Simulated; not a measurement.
# Charge transition levels of Se started on a N site in β-Si3N4 (first site at 0.167, 0.333, 0.417 in fractions of the cell)

Supercell of 168 atoms (a = 15.249 Å, b = 15.249 Å, c = 8.731 Å, α = 90.00°, β = 90.00°, γ = 120.00°), the single k point (¼, ¼, ¼) without its symmetry partners, the program with PAW and plane waves, without spin–orbit coupling. Each charge state was relaxed with PBEsol; other functionals are single points on PBEsol atoms; where several starts ran, each row takes the lowest. The valence top and gap of the host come from its small cell on a dense mesh, with the band extrema sought between the mesh points, lined up by the mean potential. Energies hold the monopole and alignment terms (assumed dielectric constant 8) and put the Fermi level at the host's valence top.

PBEsol (host gap 4.19 eV):

```
charge  energy less that of q = +1 (eV)  moment (μB)  nearest atoms to the placed atom or the middle of the vacant sites (Å)
    +1                            0.000  0 (no spin)                                       Si 2.19, Si 2.19, Si 2.19, N 2.92
     0                            3.031          1.0                                       Si 2.15, Si 2.16, N 2.70, Si 2.75
```

Problem. Where do the PBEsol transition levels lie? A level (q/q′) is [E(q′) − E(q)]/(q − q′).

Solution. Among the charges computed, from the valence top: (+1/0) at 3.03 eV.

Problem. With a host gap of 5.76 eV, estimate where HSE06 puts the levels of the charges +1, 0.

Solution. Among the charges computed, from the valence top: (+1/0) at 4.06 eV.

HSE06 (host gap 5.76 eV):

```
charge  energy less that of q = +1 (eV)  moment (μB)  nearest atoms to the placed atom or the middle of the vacant sites (Å)
    +1                            0.000  0 (no spin)                                       Si 2.19, Si 2.19, Si 2.19, N 2.92
     0                            4.059          1.0                                       Si 2.15, Si 2.16, N 2.70, Si 2.75
```

Problem. By HSE06 the formation energies against the elements at the valence top are 2.60 eV (q = +1), 6.66 eV (q = 0). Which of these states is stable with the Fermi level 1.44 eV above the valence top?

Solution. E(q) + q·E_F gives 4.04 eV (q = +1), 6.66 eV (q = 0), so q = +1 (charges beyond the list could lie lower).

Each state relaxed from few starts and may have missed a lower structure; the structure can change with the charge, also beyond the atoms listed.

Selenium on the nitrogen site acts as a deep donor: the (+1/0) level lies in the upper part of the gap with both functionals, too far below the conduction band for ready thermal ionisation. Selenium brings one valence electron more than nitrogen. Once that electron is lost, Se⁺ is isovalent with nitrogen and can bind three silicon atoms, as the three equal Si distances of 2.19 Å suggest. In the neutral state two of these contacts shorten slightly, while the third silicon moves out to 2.75 Å, well beyond a normal Si–Se bond. Selenium thus approaches its usual divalency, and the unpaired electron probably settles largely in a dangling orbital on the silicon left behind. Such a bond rupture lowers the occupied state and would explain why the donor is not shallow, with the poor fit of the large selenium atom in a nitrogen site probably helping. The moment of 1.0 μB fits this picture but doesn't locate the electron, which would take a spin density or hyperfine couplings.

Cost: 13 of the runs behind this (inputs of 2 to 168 atoms) took 2.1 s to 28 min of wall time each (median 33 s), on 2 to 8 threads of Arm Neoverse V2 or Intel Xeon at 2.6 GHz (where recorded), plus one NVIDIA GB200 or GB300 GPU for 7 of the runs. Of these: PBEsol single point (5 runs, 2 to 168 atoms), 2.1 to 51 s each on 2 to 8 threads, plus one NVIDIA GB300 GPU for 2 of the runs; PBEsol relaxation (168 atoms), 26 s on one NVIDIA GB200 GPU, with 8 threads; HSE06 single point (6 runs, 2 to 168 atoms), 33 s to 28 min each on 2 to 8 threads, plus one NVIDIA GB200 or GB300 GPU for 3 of the runs. The times give a sense of scale, and aren't a controlled comparison. Some machines were shared, and the program was a development build.
